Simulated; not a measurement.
# YNi2Ge2 (element-swapped structure): how the settings move a relaxation

Aim: see which settings change the result for YNi2Ge2 (element-swapped structure), by how much, and at what cost.

Computed with an electronic-structure code (reference: DFT r2SCAN, plane waves, PAW, scalar-relativistic, no spin polarisation, unless a step's input says otherwise).

1 further run of the same task is left out (it didn't finish).

**1. The system as given**

It takes space group I4/mmm (No. 139, tetragonal). Conventional cell: a = 4.152 Å, b = 4.152 Å, c = 9.681 Å, α = 90.00°, β = 90.00°, γ = 90.00°. Ge (site symmetry 4mm) has 4 Ni at 2.40 Å and 1 Ge at 2.42 Å as nearest neighbours. Around Y (site symmetry 4/mmm) lie 10 Ge at 3.18 to 3.63 Å and 8 Ni at 3.19 Å. Ni (site symmetry -4m2) is surrounded by 4 Ge at 2.40 Å.

As a file:

```cif
data_structure
_symmetry_space_group_name_H-M 'P 1'
_symmetry_Int_Tables_number 1
_cell_length_a 4.1521
_cell_length_b 4.1521
_cell_length_c 5.6613
_cell_angle_alpha 68.487
_cell_angle_beta 68.487
_cell_angle_gamma 90.000
_cell_volume 83.45
loop_
_atom_site_label
_atom_site_type_symbol
_atom_site_fract_x
_atom_site_fract_y
_atom_site_fract_z
_atom_site_occupancy
Ge1 Ge 0.37500 0.37500 0.25000 1
Ge2 Ge 0.62500 0.62500 0.75000 1
Y1 Y 0.00000 0.00000 0.00000 1
Ni1 Ni 0.75000 0.25000 0.50000 1
Ni2 Ni 0.25000 0.75000 0.50000 1
```

**2. The reference run**

Input file input.yaml:

```yaml
crystal:
  lattice:
    - [0.0, 4.152054, 0.0]
    - [4.152054, 0.0, 0.0]
    - [2.076027, 2.076027, -4.840493]
  atoms:
    - { symbol: Ge, position: [0.375, 0.375, 0.25] }
    - { symbol: Ge, position: [0.625, 0.625, 0.75] }
    - { symbol: "Y", position: [0.0, 0.0, 0.0] }
    - { symbol: Ni, position: [0.75, 0.25, 0.5] }
    - { symbol: Ni, position: [0.25, 0.75, 0.5] }
  symmetry: { tolerance: 0.0003 }
kpoints:
  mp_grid: { grid: [5, 5, 5], shift: [0, 0, 0] }
magnetization:
  spin_polarized: false
scf:
  occupations: { method: gaussian, width: 0.1796 }
hamiltonian:
  pseudopotentials: { kind: paw }
  xc: r2scan
basis:
  ecutwfc: 500
output:
  forces: true
  stress: true
  eigenvalues: true
relax:
  max_steps: 40
  cell: {}
```

Run with:

```console
$ dft run input.yaml --threads 1 --pin off --max-ram 2560MiB --backend cpu --events-out ev --progress --plain --runs-dir out
```

The log of the run (excerpt; [...] marks lines left out):

```text
Warning: RAYON_NUM_THREADS=1 ignored (pool sized by the plan → 1); use --threads N
[...]
Pseudopotentials: kind: paw
Pseudopotential: Ge, paw, valence charge 14, recommended cutoff 500 eV (meta_gga), Ge.paw
Pseudopotential: Y, paw, valence charge 11, recommended cutoff 500 eV (meta_gga), Y.paw
Pseudopotential: Ni, paw, valence charge 18, recommended cutoff 500 eV (meta_gga), Ni.paw
Functional definition: r2SCAN
[...]
Crystal: 5 atoms, lattice volume = 83.448 Å³
Basis set: ecut = 500 eV, 2121 PW (Γ), exchange–correlation on 128×128×180 points (64 copies of the dense FFT grid, shifted against one another)
Bands: 45, of which v1, the nominal top of the filled ones, is band 38 counted from 1 (37 counted from 0)
Symmetry: 16 space group operations
Space group: I4/mmm (ITA 139), of the structure as read, at distance tolerance 1.3e-3 Å
k-points: 18 of 125
[...]
SCF iter   1: F=—  HF=-24159.524775 eV  |F-HF|=—  |Δ(HF+E_count)|=         —  Δρ=3.48e-2  dr2=9.75e-1  dr2_τ=1.05e-1  ethr=1.77e-3  ⟨swp⟩=5.5  Hψ=2732  notcnv=0
[...]
relax step   1: F+E_penalty+E_count = -24159.57318795 eV  Δ(F+E_penalty+E_count) = +0.000e0 eV  max|allowed force component| = 1.103e0 eV/Å  Δτ_max = 0.0000 Å  P = -6.226 GPa  Ω = 83.448 Å³  (10 SCF iters, dr2 threshold 1.00e-7 eV, accepted)
[...]
SCF converged after 9 iterations
Free energy (F): -24159.737459 eV
[...]
E sigma→0 (E₀):  -24159.714493 eV
Entropy (-TS):   -0.045933 eV (-9.187 meV/atom)
Fermi energy:    14.233255 eV
[...]
--- Forces (eV/Å), atoms counted from 1 ---
  atom   1  Ge     0.00000000     0.00000000    -0.00480117
  atom   2  Ge     0.00000000     0.00000000     0.00480117
  atom   3  Y     -0.00000000     0.00000000     0.00000000
  atom   4  Ni     0.00000000     0.00000000    -0.00000000
  atom   5  Ni     0.00000000     0.00000000    -0.00000000
[...]
--- Stress (GPa, compression-positive) ---
        0.009200       0.000000       0.000000
        0.000000       0.009200       0.000000
        0.000000       0.000000      -0.038673
  P = ⅓ Tr σ = -0.0068 GPa (-0.068 kbar)
--- Band table (eV; the first three rows and the last of 18) ---
[...]
--- Relaxed structure (4 steps of the walk, 4 accepted, 1 SCFs on fresh bases) ---
  F+E_penalty+E_count = -24159.73745914 eV   max|allowed force component| = 4.801e-3 eV/Å   (the final SCF, on the basis selected at the relaxed cell)
  cell:  # Å, volume = 79.5294 Å³
    - [0.0, 4.039942150383403, 0.0]
    - [4.039942150383403, 0.0, 0.0]
    - [2.0199710751917017, 2.0199710751917017, -4.872789116990379]
  atoms:
    - { symbol: Ge, position: [0.37052058411780797, 0.37052058411780797, 0.25895883176438406] }
    - { symbol: Ge, position: [0.629479415882192, 0.629479415882192, 0.7410411682356159] }
    - { symbol: Y, position: [-2.6816323898939438e-36, -5.145835126553244e-36, -0.0] }
    - { symbol: Ni, position: [0.75, 0.25, 0.5] }
    - { symbol: Ni, position: [0.25, 0.75, 0.5] }
```

Wall time 60 s (1 thread of Arm Neoverse V1, shared host); peak memory 0.62 GiB.

**3. Changing settings: mp_grid.grid [2, 2, 2]**

Changes to input.yaml since step 2:

```diff
@@ -13,3 +13,3 @@
 kpoints:
-  mp_grid: { grid: [5, 5, 5], shift: [0, 0, 0] }
+  mp_grid: { grid: [2, 2, 2], shift: [0, 0, 0] }
 magnetization:
```

Run with:

```console
$ dft run input.yaml --threads 1 --pin off --max-ram 2560MiB --backend cpu --events-out ev --progress --plain --runs-dir out
```

The log of the run (excerpt; [...] marks lines left out):

```text
Warning: RAYON_NUM_THREADS=1 ignored (pool sized by the plan → 1); use --threads N
[...]
Pseudopotentials: kind: paw
Pseudopotential: Ge, paw, valence charge 14, recommended cutoff 500 eV (meta_gga), Ge.paw
Pseudopotential: Y, paw, valence charge 11, recommended cutoff 500 eV (meta_gga), Y.paw
Pseudopotential: Ni, paw, valence charge 18, recommended cutoff 500 eV (meta_gga), Ni.paw
Functional definition: r2SCAN
[...]
Crystal: 5 atoms, lattice volume = 83.448 Å³
Basis set: ecut = 500 eV, 2121 PW (Γ), exchange–correlation on 128×128×180 points (64 copies of the dense FFT grid, shifted against one another)
Bands: 45, of which v1, the nominal top of the filled ones, is band 38 counted from 1 (37 counted from 0)
Symmetry: 16 space group operations
Space group: I4/mmm (ITA 139), of the structure as read, at distance tolerance 1.3e-3 Å
k-points: 4 of 8
[...]
--- Stress (GPa, compression-positive) ---
       -0.034244       0.000000       0.000000
        0.000000      -0.034244       0.000000
        0.000000       0.000000      -0.040329
  P = ⅓ Tr σ = -0.0363 GPa (-0.363 kbar)
--- Band table (eV) ---
[...]
--- Relaxed structure (5 steps of the walk, 5 accepted, 1 SCFs on fresh bases) ---
  F+E_penalty+E_count = -24160.24744677 eV   max|allowed force component| = 2.154e-4 eV/Å   (the final SCF, on the basis selected at the relaxed cell)
  cell:  # Å, volume = 77.6619 Å³
    - [0.0, 4.067607062031153, 0.0]
    - [4.067607062031153, 0.0, 0.0]
    - [2.0338035310155766, 2.0338035310155766, -4.69386083867618]
  atoms:
    - { symbol: Ge, position: [0.36925056032954173, 0.36925056032954173, 0.26149887934091653] }
    - { symbol: Ge, position: [0.6307494396704583, 0.6307494396704583, 0.7385011206590834] }
    - { symbol: Y, position: [1.4965993265392884e-34, 1.3862537775227064e-34, -2.3872732935102711e-35] }
    - { symbol: Ni, position: [0.75, 0.25, 0.49999999999999994] }
    - { symbol: Ni, position: [0.25, 0.75, 0.49999999999999994] }
```

It took 27 s on 1 thread of Arm Neoverse V1, shared host; peak memory 0.55 GiB.

Changing the k-point mesh moves the energy by -102.0 meV/atom, and the final volume goes from 79.53 to 77.66 Å³. The energy is not variational in the mesh, so the sign tells nothing. Cost: 27 s against 60 s. The variant is not converged in its settings.

**4. Changing settings: mp_grid.grid [4, 4, 4], occupations.method cold, occupations.width 0.01, xc rpbe**

Changes to input.yaml since step 2:

```diff
@@ -13,3 +13,3 @@
 kpoints:
-  mp_grid: { grid: [5, 5, 5], shift: [0, 0, 0] }
+  mp_grid: { grid: [4, 4, 4], shift: [0, 0, 0] }
 magnetization:
@@ -17,6 +17,6 @@
 scf:
-  occupations: { method: gaussian, width: 0.1796 }
+  occupations: { method: cold, width: 0.01 }
 hamiltonian:
   pseudopotentials: { kind: paw }
-  xc: r2scan
+  xc: rpbe
 basis:
```

Run with:

```console
$ dft run input.yaml --threads 1 --pin off --max-ram 2560MiB --backend cpu --events-out ev --progress --plain --runs-dir out
```

The log of the run (excerpt; [...] marks lines left out):

```text
Warning: RAYON_NUM_THREADS=1 ignored (pool sized by the plan → 1); use --threads N
[...]
Pseudopotentials: kind: paw
Pseudopotential: Ge, paw, valence charge 14, recommended cutoff 420 eV (normal), Ge.paw
Pseudopotential: Y, paw, valence charge 11, recommended cutoff 420 eV (normal), Y.paw
Pseudopotential: Ni, paw, valence charge 18, recommended cutoff 420 eV (normal), Ni.paw
Functional definition: RPBE
[...]
Crystal: 5 atoms, lattice volume = 83.448 Å³
Basis set: ecut = 500 eV, 2121 PW (Γ), exchange–correlation on 64×64×90 points (8 copies of the dense FFT grid, shifted against one another)
Bands: 45, of which v1, the nominal top of the filled ones, is band 38 counted from 1 (37 counted from 0)
Symmetry: 16 space group operations
Space group: I4/mmm (ITA 139), of the structure as read, at distance tolerance 1.3e-3 Å
k-points: 13 of 64
[...]
       -0.022053       0.000000       0.000000
        0.000000      -0.022053       0.000000
        0.000000       0.000000      -0.019617
  P = ⅓ Tr σ = -0.0212 GPa (-0.212 kbar)
--- Band table (eV; the first three rows and the last of 13) ---
[...]
--- Relaxed structure (7 steps of the walk, 6 accepted, 1 SCFs on fresh bases) ---
  F+E_penalty+E_count = -24149.58001836 eV   max|allowed force component| = 2.357e-3 eV/Å   (the final SCF, on the basis selected at the relaxed cell)
  cell:  # Å, volume = 83.2093 Å³
    - [0.0, 4.046727539307382, 0.0]
    - [4.046727539307382, 0.0, 0.0]
    - [2.023363769653691, 2.023363769653691, -5.081169946416067]
  atoms:
    - { symbol: Ge, position: [0.3755673612488191, 0.3755673612488191, 0.24886527750236176] }
    - { symbol: Ge, position: [0.6244326387511809, 0.6244326387511809, 0.7511347224976381] }
    - { symbol: Y, position: [4.4797179646185e-21, 4.4797179646185155e-21, -8.959435929236978e-21] }
    - { symbol: Ni, position: [0.75, 0.25000000000000006, 0.4999999999999999] }
    - { symbol: Ni, position: [0.25000000000000006, 0.75, 0.4999999999999999] }
```

It took 40 s on 1 thread of Arm Neoverse V1, shared host; peak memory 0.41 GiB.

A change of functional puts the total energy on another scale; the final volume goes from 79.53 to 83.21 Å³. The k-point mesh and smearing changed too. Cost: 40 s against 60 s.

**5. Changed: starting moments, spin_polarized true, occupations.width 0.05, mixing.algorithm msr1, mixing.beta 0.2**

Input file input.yaml:

```yaml
crystal:
  lattice:
    - [0.0, 4.152054, 0.0]
    - [4.152054, 0.0, 0.0]
    - [2.076027, 2.076027, -4.840493]
  atoms:
    - { symbol: Ge, position: [0.375, 0.375, 0.25], spin: 0.2 }
    - { symbol: Ge, position: [0.625, 0.625, 0.75], spin: 0.2 }
    - { symbol: "Y", position: [0.0, 0.0, 0.0], spin: 0.2 }
    - { symbol: Ni, position: [0.75, 0.25, 0.5], spin: 0.2 }
    - { symbol: Ni, position: [0.25, 0.75, 0.5], spin: 0.2 }
  symmetry: { tolerance: 0.0003 }
kpoints:
  mp_grid: { grid: [5, 5, 5], shift: [0, 0, 0] }
magnetization:
  spin_polarized: true
scf:
  occupations: { method: gaussian, width: 0.05 }
  mixing: { algorithm: msr1, beta: 0.2 }
hamiltonian:
  pseudopotentials: { kind: paw }
  xc: r2scan
basis:
  ecutwfc: 500
output:
  forces: true
  stress: true
  eigenvalues: true
relax:
  max_steps: 40
  cell: {}
```

Run with:

```console
$ dft run input.yaml --threads 1 --pin off --max-ram 2560MiB --backend cpu --events-out ev --progress --plain --runs-dir out
```

The log of the run (excerpt; [...] marks lines left out):

```text
Warning: RAYON_NUM_THREADS=1 ignored (pool sized by the plan → 1); use --threads N
[...]
Pseudopotentials: kind: paw
Pseudopotential: Ge, paw, valence charge 14, recommended cutoff 500 eV (meta_gga), Ge.paw
Pseudopotential: Y, paw, valence charge 11, recommended cutoff 500 eV (meta_gga), Y.paw
Pseudopotential: Ni, paw, valence charge 18, recommended cutoff 500 eV (meta_gga), Ni.paw
Functional definition: r2SCAN
[...]
Crystal: 5 atoms, lattice volume = 83.448 Å³
Basis set: ecut = 500 eV, 2121 PW (Γ), exchange–correlation on 128×128×180 points (64 copies of the dense FFT grid, shifted against one another)
Bands: 46, of which v1, the nominal top of the filled ones, is band 38 counted from 1 (37 counted from 0)
Symmetry: 16 space group operations
Space group: I4/mmm (ITA 139), of the structure as read, at distance tolerance 1.3e-3 Å
Magnetic group: BNS 139.531 (UNI 1191), of the structure as read, at distance tolerance 1.3e-3 Å
k-points: 18 of 125
[...]
Starting moments: Σ|m| = 1 μB on 5 of 5 sites
[...]
WARN: the starting moments were not kept: the SCF closed with an absolute magnetisation of 7.7e-5 μB, where they sum to 1 μB in size (5 sites). That is at most 0.1 of that sum. Measured as dr2_m measures the in/out step, that magnetisation stands 4.1e-9 eV from none, at or under the [...]
  atom   3  Y     -0.00000000     0.00000000     0.00000000
  atom   4  Ni     0.00000000    -0.00000000     0.00000000
  atom   5  Ni     0.00000000    -0.00000000    -0.00000000
[...]
--- Stress (GPa, compression-positive) ---
       -0.023645       0.000000       0.000000
        0.000000      -0.023645       0.000000
        0.000000       0.000000       0.015652
  P = ⅓ Tr σ = -0.0105 GPa (-0.105 kbar)
--- Band table (eV; the first three rows and the last of 36) ---
[...]
--- Relaxed structure (4 steps of the walk, 4 accepted, 1 SCFs on fresh bases) ---
  F+E_penalty+E_count = -24159.71713893 eV   max|allowed force component| = 1.249e-3 eV/Å   (the final SCF, on the basis selected at the relaxed cell)
  cell:  # Å, volume = 79.5191 Å³
    - [0.0, 4.041365938050125, 0.0]
    - [4.041365938050125, 0.0, 0.0]
    - [2.0206829690250623, 2.0206829690250623, -4.86872417988738]
  atoms:
    - { symbol: Ge, position: [0.37040218079593834, 0.37040218079593834, 0.25919563840812326] }
    - { symbol: Ge, position: [0.6295978192040617, 0.6295978192040617, 0.7408043615918768] }
    - { symbol: Y, position: [-1.33356853983915e-35, 2.029343430190013e-36, 0.0] }
    - { symbol: Ni, position: [0.75, 0.25, 0.5] }
    - { symbol: Ni, position: [0.25, 0.75, 0.5] }
```

Caution: the run may have ended on a state that is not the lowest.

Run time: 3.3 min. Hardware: 1 thread of Arm Neoverse V1, shared host; peak memory 0.7 GiB.

With the changed spin polarisation, smearing and mixing the energy stays within 0.5 meV/atom: no moment survives, so both runs end on the same non-magnetic state.

**6. Comparison**

| run | ending | energy change | pressure (GPa) | gap (eV) | force (eV/Å) | cycles | time |
| --- | --- | --- | --- | --- | --- | --- | --- |
| reference | converged | 0 | 0.0 | 0.00 | 0.00 | - | 60 s |
| 1: mp_grid.grid [2, 2, 2] | converged | -102.0 meV/atom | 0.0 | 0.00 | 0.00 | - | 27 s |
| 2: mp_grid.grid [4, 4, 4], occupations.method cold, occupations.width 0.01, xc rpbe | converged | not comparable | 0.0 | 0.00 | 0.00 | 53 | 40 s |
| 3: starting moments, spin_polarized true, occupations.width 0.05, mixing.algorithm msr1, mixing.beta 0.2 | converged | -0.1 meV/atom (σ→0) | 0.0 | 0.00 | 0.00 | - | 3.3 min |

Of the variants the dearest is «starting moments, spin_polarized true, occupations.width 0.05, mixing.algorithm msr1, mixing.beta 0.2» (3.3 min), the cheapest «mp_grid.grid [2, 2, 2]» (27 s), on a shared host.

The reference is no final answer either: its mesh is coarse for a cell with so small a gap or none.
